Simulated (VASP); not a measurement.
ZrH:

```
Zr H
1.0
     1.73491    1.00165    2.31478
    -1.73491    1.00165    2.31478
     0.00000   -2.00330    2.31478
Zr H
1 1
Direct
  0.50000 0.50000 0.50000
  0.00000 0.00000 0.00000
```

The cell was built by a generator and needn't be a form met in nature.

```yaml
Program: VASP 6.6.1
Task: relaxation of cell and atoms
Functional: PBE
Potentials_or_basis: VASP PAW PBE potentials, release 64 (Zr_sv, H)
Cutoff: 520 eV
k_mesh: 7 × 7 × 7
Occupations: gaussian, width 0.15 eV
Spin: no spin polarisation
```

At the start: pressure -0.8 GPa; volume 12.07 Å³/atom.

Task: Where does the relaxation end?

Result: Over 6 steps the energy falls by 95.7 meV/atom; space group R-3m (No. 166, to 0.05 Å).

Step by step:
| step | energy change (eV) | largest force (eV/Å) | pressure (GPa) | volume (Å³) |
| --- | --- | --- | --- | --- |
| 1 | 0.0000 | 0.0000 | -0.83 | 24.14 |
| 2 | -0.0937 | 0.0000 | 1.44 | 23.89 |
| 3 | -0.1575 | 0.0000 | 8.04 | 22.83 |
| 4 | -0.1737 | 0.0000 | 5.94 | 23.15 |
| 5 | -0.1748 | 0.0000 | -4.40 | 25.09 |
| 6 | -0.1914 | 0.0000 | -0.26 | 24.13 |

Final structure:
```yaml
crystal:
  lattice:
    - [1.61400, 0.93185, 2.67401]
    - [-1.61400, 0.93185, 2.67401]
    - [0.00000, -1.86369, 2.67401]
  atoms:
    - { symbol: Zr, position: [0.50000, 0.50000, 0.50000] }
    - { symbol: H, position: [0.00000, 0.00000, 0.00000] }
```

The PBE cell relaxation behind this (2 atoms in its input) took 30 s of wall time on one MPI rank of Intel Xeon Platinum 8375C (Ice Lake). Launch command: `mpirun -np 1 vasp_std > vasp.out`. The host was shared, so the time is rough.
